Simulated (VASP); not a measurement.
## BeSe in VASP 6.6.1, single-point calculation

INCAR

```
GGA = PE
ENCUT = 520
ISIF = 2
LWAVE = .FALSE.
NBANDS = 8
ISMEAR = -1
PREC = Accurate
NELMDL = 0
SIGMA = 0.02
LCHARG = .FALSE.
IBRION = -1
EDIFF = 1E-9
LASPH = .TRUE.
NSW = 0
NELM = 64
LREAL = .FALSE.
```

KPOINTS

```
KPOINTS created by Atomic Simulation Environment
0
Gamma
8 8 8
0 0 0
```

POSCAR

```
Be Se
 1.0000000000000000
     0.0999355585000000    2.5730836561000001    2.5730836561000001
     2.5730836561000001    0.0999355585000000    2.5730836561000001
     2.5730836561000001    2.5730836561000001    0.0999355585000000
 Be  Se
   1   1
Cartesian
  0.0120850504904467  0.0120850504904467  0.0120850504904467
  1.2994406671845529  1.2994406671845529  1.2994406671845531
```

The recommended PBE PAW datasets give the neutral cell 8 valence electrons.

Command

```
mpirun -np 1 vasp_std
```

OSZICAR

```
N       E                     dE             d eps       ncg     rms          rms(c)
DAV:   1     0.227794066112E+02    0.22779E+02   -0.37266E+03  1040   0.833E+02
DAV:   2    -0.827315786967E+01   -0.31053E+02   -0.30035E+02  1536   0.120E+02
DAV:   3    -0.892604638271E+01   -0.65289E+00   -0.65289E+00  1160   0.229E+01
DAV:   4    -0.892807547278E+01   -0.20291E-02   -0.20291E-02  1680   0.144E+00
DAV:   5    -0.892807586760E+01   -0.39482E-06   -0.39480E-06  1216   0.170E-02    0.369E+00
DAV:   6    -0.881073003122E+01    0.11735E+00   -0.81494E-02  1296   0.191E+00    0.227E+00
DAV:   7    -0.876642625985E+01    0.44304E-01   -0.13558E-01  1464   0.242E+00    0.293E-01
DAV:   8    -0.876755593918E+01   -0.11297E-02   -0.31578E-03  1088   0.485E-01    0.588E-02
DAV:   9    -0.876761861590E+01   -0.62677E-04   -0.10008E-04  1640   0.867E-02    0.214E-02
DAV:  10    -0.876764231033E+01   -0.23694E-04   -0.23098E-05  1152   0.384E-02    0.879E-03
DAV:  11    -0.876764536687E+01   -0.30565E-05   -0.37201E-06  1376   0.162E-02    0.279E-03
DAV:  12    -0.876764558913E+01   -0.22226E-06   -0.42334E-07  1200   0.516E-03    0.440E-04
DAV:  13    -0.876764560461E+01   -0.15481E-07   -0.28968E-08  1544   0.132E-03    0.189E-04
DAV:  14    -0.876764561665E+01   -0.12043E-07   -0.23542E-09  1272   0.410E-04    0.924E-05
DAV:  15    -0.876764562022E+01   -0.35736E-08   -0.33090E-10  1192   0.155E-04    0.169E-05
DAV:  16    -0.876764562068E+01   -0.46009E-09   -0.18696E-11   552   0.331E-05
   1 F= -.87676456E+01 E0= -.87676456E+01  d E =-.911599E-11
```

From OUTCAR

```
k-points           NKPTS =     65   k-points in BZ     NKDIM =     65   number of bands    NBANDS=      8

   NELECT =       8.0000    total number of electrons

   dimension x,y,z NGX =    28 NGY =   28 NGZ =   28
   dimension x,y,z NGXF=    56 NGYF=   56 NGZF=   56

  energy-cutoff  :      520.00
  volume of cell :       32.09
      direct lattice vectors                 reciprocal lattice vectors
     0.099935558  2.573083656  2.573083656    -0.206022738  0.198320213  0.198320213
     2.573083656  0.099935558  2.573083656     0.198320213 -0.206022738  0.198320213
     2.573083656  2.573083656  0.099935558     0.198320213  0.198320213 -0.206022738

 k-points in reciprocal lattice and weights: KPOINTS created by Atomic Simulation Env
   0.00000000  0.00000000  0.00000000       0.002
   0.12500000  0.00000000  0.00000000       0.012
   0.25000000  0.00000000  0.00000000       0.012
   0.37500000  0.00000000  0.00000000       0.012
   0.50000000  0.00000000  0.00000000       0.006
   0.12500000  0.12500000  0.00000000       0.012
   0.25000000  0.12500000  0.00000000       0.023
   0.37500000  0.12500000  0.00000000       0.023
   ...

 E-fermi :   4.5289

 k-point     1 :       0.0000    0.0000    0.0000
  band No.  band energies     occupation
      1     -10.2603      2.00000
      2       3.5645      2.00000
      3       4.1352      2.00000
      4       4.1352      2.00000
      5       7.9871      0.00000
      6       9.1878      0.00000
      7       9.1878      0.00000
      8       9.2495      0.00000

 k-point     2 :       0.1250    0.0000    0.0000
  band No.  band energies     occupation
      1     -10.0850      2.00000
      2       2.6693      2.00000
      3       3.4200      2.00000
      4       3.8661      2.00000
      5       8.2403      0.00000
      6       9.2411      0.00000
      7       9.5691      0.00000
      8      10.7012      0.00000

 k-point     3 :       0.2500    0.0000    0.0000
  band No.  band energies     occupation
      1      -9.6026      2.00000
      2       0.4241      2.00000
      3       2.9853      2.00000
      4       3.3503      2.00000
      5       8.3862      0.00000
      6       9.6458      0.00000
      7      10.0776      0.00000
      8      12.7659      0.00000

 k-point     4 :       0.3750    0.0000    0.0000
  band No.  band energies     occupation
      1      -8.9920      2.00000
      2      -1.4038      2.00000
      3       2.6636      2.00000
      4       2.9461      2.00000
      5       8.3259      0.00000
      6       9.7537      0.00000
      7      10.0795      0.00000
      8      13.8043      0.00000

 k-point     5 :       0.5000    0.0000    0.0000
  band No.  band energies     occupation
      1      -8.6753      2.00000
      2      -2.1424      2.00000
      3       2.5493      2.00000
      4       2.8000      2.00000
      5       8.2866      0.00000
      6       9.6869      0.00000
      7       9.9893      0.00000
      8      13.9549      0.00000

 k-point     6 :       0.1250    0.1250    0.0000
  band No.  band energies     occupation
      1     -10.0360      2.00000
      2       2.6920      2.00000
      3       3.1564      2.00000
      4       3.4870      2.00000
      5       8.3027      0.00000
      6       9.5530      0.00000
      7      10.1747      0.00000
      8      10.4697      0.00000

 ...

  Total        1.4457065      1.4457065      1.4457065     -0.6152876     -0.6152876     -0.6152876
  in kB       72.1861145     72.1861145     72.1861145    -30.7221544    -30.7221544    -30.7221544
  external PRESSURE =      72.1861145 kB  Pullay stress =       0.0000000 kB

 POSITION                                       TOTAL-FORCE (eV/Angst)
 -----------------------------------------------------------------------------------
      0.01209      0.01209      0.01209         0.011390      0.011390      0.011390
      1.29944      1.29944      1.29944        -0.011390     -0.011390     -0.011390
 -----------------------------------------------------------------------------------
    total drift:                               -0.000029     -0.000029     -0.000029

  FREE ENERGIE OF THE ION-ELECTRON SYSTEM (eV)
  ---------------------------------------------------
  free  energy   TOTEN  =        -8.7676456207 eV

  energy  without entropy=       -8.7676456207  energy(sigma->0) =       -8.76764562
```

It converged. Results: gap between bands v and c on the k mesh 2.23 eV; least direct gap on the k mesh 3.85 eV; pressure 7.2 GPa; largest force 0.02 eV/Å. Band v is the last that the valence electrons fill when counted band by band, and c is the next.

On sound settings PBE gives a gap of 2.23 eV on its mesh and a pressure of 7.2 GPa for the intended cell.

The run took about 21 s on one core of a shared host (Intel Xeon Platinum 8488C) and held 0.16 GiB at most.
